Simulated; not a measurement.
Ti3W2C5: balancing the decomposition

Level of theory: DFT PBE, scalar-relativistic, plane waves, PAW. All cells share a 420 eV cutoff and Γ-centred k meshes spaced at most about 0.3 Å⁻¹ (about 0.25 or finer for metals, 2π included). No spin polarisation.

Formation energies are uncorrected and refer to the elements' standard structures at the same level.

All energies are static (0 K, no zero-point motion). Spin–orbit coupling, which can matter for W, is left out. The reference form of C is held partly by dispersion forces, which this level lacks.

A trial structure of Ti3W2C5 (reached from: Ti and W ordered on rock salt sites; relaxed: space group I4/mmm (No. 139), a = 3.075 Å, c = 21.622 Å) has a formation energy of -0.504 eV/atom. At its composition the lowest mixture among the elements and 8 reference phases computed alike (others may be missing) consists of these:

```tsv
phase	source	ΔE_f (eV/atom)
TiC (Fm-3m)	textbook type	-0.831
WC (P-6m2)	Materials Project	-0.145
```

Problem. Write the balanced decomposition and find its energy per atom, per formula unit and per mole of formula units.

Solution. Balancing Ti, W and C gives Ti3W2C5 → 3 TiC + 2 WC. The left side holds 10 atoms, and the products take 6/10 (TiC) and 4/10 (WC) of them. The mixture therefore lies at 6/10 × (-0.831) + 4/10 × (-0.145) = -0.557 eV/atom. The reaction energy is -0.557 − (-0.504) = -0.053 eV/atom. Times 10 atoms that is -0.530 eV per Ti3W2C5, and times 96.485 it is -51 kJ per mole of Ti3W2C5. Decomposition is downhill, so the trial structure is unstable against this mixture.
